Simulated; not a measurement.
Below is a relaxed structure of Zn₅CdTe₆. The cell was found from a structure generator's guess, not taken from experiment.

The calculation used DFT PBE, scalar-relativistic, plane waves, PAW. Cutoff 420 eV, Γ-centred mesh, Gaussian smearing, no spin polarisation.

```
Zn Cd Te
1.0
     4.41486    0.00000    0.00000
     0.00000    4.41486    0.00000
     0.00000    0.00000   18.80934
Zn Cd Te
5 1 6
Cartesian
  0.0000 0.0000 15.7554
  2.2074 2.2074 0.0000
  0.0000 0.0000 3.0540
  2.2074 2.2074 6.1081
  2.2074 2.2074 12.7013
  0.0000 0.0000 9.4047
  2.2074 0.0000 17.2824
  0.0000 2.2074 1.5270
  2.2074 0.0000 4.5804
  0.0000 2.2074 7.6251
  2.2074 0.0000 11.1842
  0.0000 2.2074 14.2289
```

Formation energies are uncorrected and refer to the elements' standard structures at the same level.

(1) Find its symmetry and describe it.

(2) What is its formation energy per atom?

(3) Is it a metal?

Results:

(1) P-4m2 (No. 115), with Zn and Cd ordered on zinc blende sites. Conventional cell: a = 4.415 Å, c = 18.809 Å. Around Zn on a site of symmetry 2mm lie 4 Te at 2.68 Å; Zn on a site of symmetry -4m2 has 4 Te at 2.68 Å; Cd has 4 Te at 2.84 Å; around Te on its first site lie 4 Zn at 2.68 Å; 3 more sites not described.

(2) −0.461 eV/atom. It lies below the elements, which doesn't yet make it stable against other compounds or structures.

(3) No, the gap on the 6×6×2 mesh is 0.93 eV.

The last run used a 6×6×2 mesh (in the run's order of axes) for its 12-atom cell and Gaussian smearing of 0.02 eV. These runs have no spin–orbit coupling, which can matter for Te. Kohn–Sham gaps at this level usually fall short of measured ones. The missing spin–orbit coupling can work the other way here. The reference form of Te is held partly by dispersion forces, which this level lacks. A structure relaxed within its symmetry needn't be a true minimum.

Wall time of the runs with 12 atoms in the input, where recorded: PBE single point, 14 s; PBE cell relaxation (2 runs), 89 s to 4.8 min each. They ran on one thread of Intel Xeon Platinum 8259CL (Skylake/Cascade Lake). Launch command: `dft run input.yaml --threads 1 --pin off --max-ram 2560MiB --backend cpu --events-out ev --progress --plain --runs-dir out`. The times give a sense of scale, and aren't a controlled comparison. The hosts were shared, and the program was a development build.
